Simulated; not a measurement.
## A series in temperature on RuPt3

Harmonic vibrational free energy, entropy and heat capacity at constant volume, per atom, from the force constants of a q mesh, imaginary modes left out; plane waves with PAW datasets, Gamma-centred k mesh. The results are calculated, by an electronic-structure code.

Structure of every row (space group Pm-3m, No. 221):
```
RuPt3
1.0
      3.9329     0.0000     0.0000
      0.0000     3.9329     0.0000
      0.0000     0.0000     3.9329
Ru Pt
1 3
Direct
  0.50000 0.50000 0.50000
  0.00000 0.00000 0.50000
  0.00000 0.50000 0.00000
  0.50000 0.00000 0.00000
```

Settings of every row: functional PBE; dispersion none; spin none; wave cutoff 420 eV; k mesh 12x12x12; occupations fermi dirac; smearing width 0.15 eV; pressure 0 GPa; phonon method linear response; q mesh 2x2x2.

Limits: coarse q mesh; levels loosely converged; metal sensitive to the k mesh; no spin-orbit coupling, which can matter with elements this heavy; the cell comes from a prototype or a list of computed structures and needn't be the stable phase.

```csv
row,temperature (K),phonon heat capacity (kB/atom),phonon entropy (kB/atom),phonon free energy (meV/atom)
1,200,2.783,3.528,-5.2
2,300,2.9,4.683,-40.9
3,400,2.943,5.524,-85.1
4,500,2.963,6.184,-135.6
5,600,2.974,6.725,-191.3
6,700,2.981,7.184,-251.3
7,800,2.986,7.582,-314.9
8,900,?,?,?
9,1000,2.991,8.249,-451.6
```

Question: what phonon heat capacity and phonon entropy should row 8 give?

Worked fit of phonon heat capacity. At high temperature a harmonic heat capacity falls short of its limit by a term in 1/T², so take t = (100 K / T)². The shown rows have t = 0.25, 0.11111, 0.0625, 0.04, 0.02778, 0.02041, 0.01562, 0.01. Least squares give phonon heat capacity = 3 − 0.9291 × t + 0.244 × t² kB/atom; a straight line predicts inner rows, each left out in turn, worse (root mean square 0.0014 against 0.0004 kB/atom). All shown rows lie on it to the printed digit. The constant, 3 kB/atom, is to be held against the harmonic limit of 3 k_B an atom. The withheld row has t = 0.01235, so the fit gives 3 − 0.9291 × (0.01235) + 0.244 × (0.01235)² = 2.989 kB/atom.

The calculation gave 2.989 kB/atom. The fit meets it to the printed digit.

Worked fit of phonon entropy. Entropy rises as the heat capacity times the change of ln T, so take t = ln(T / 300 K). The shown rows have t = -0.4055, 0, 0.2877, 0.5108, 0.6931, 0.8473, 0.9808, 1.204. Least squares give phonon entropy = 4.6894 + 2.89479 × t + 0.05409 × t² kB/atom; a straight line predicts inner rows, each left out in turn, worse (root mean square 0.012 against 0.0047 kB/atom). The rows lie off it by 0.004, -0.006, -0.003, 0.002, 0.003, 0.003, 0.001, -0.004 (root mean square 0.0035 kB/atom), a smooth pattern that one more power would take up: the form is only approximate. The slope at t = 0, 2.89 kB/atom, estimates the heat capacity at 300 K. The withheld row has t = 1.0986, so the fit gives 4.6894 + 2.89479 × (1.0986) + 0.05409 × (1.0986)² = 7.935 kB/atom.

The calculation gave 7.934 kB/atom. The fit lies 0.001 kB/atom (0.021 % of the column's range) above it, one unit of the last digit.

The other values of row 8: phonon free energy -381.8 meV/atom.

The PBE phonon run behind this took 27 min (wall time) on one thread of Intel Xeon 6975P-C (Granite Rapids), with a peak memory of 1.7 GiB. Command: `dft run input.yaml --threads 1 --pin off --max-ram 2560MiB --backend cpu --events-out ev --progress --plain --runs-dir out`. The host was shared with other jobs. The program was a development build.
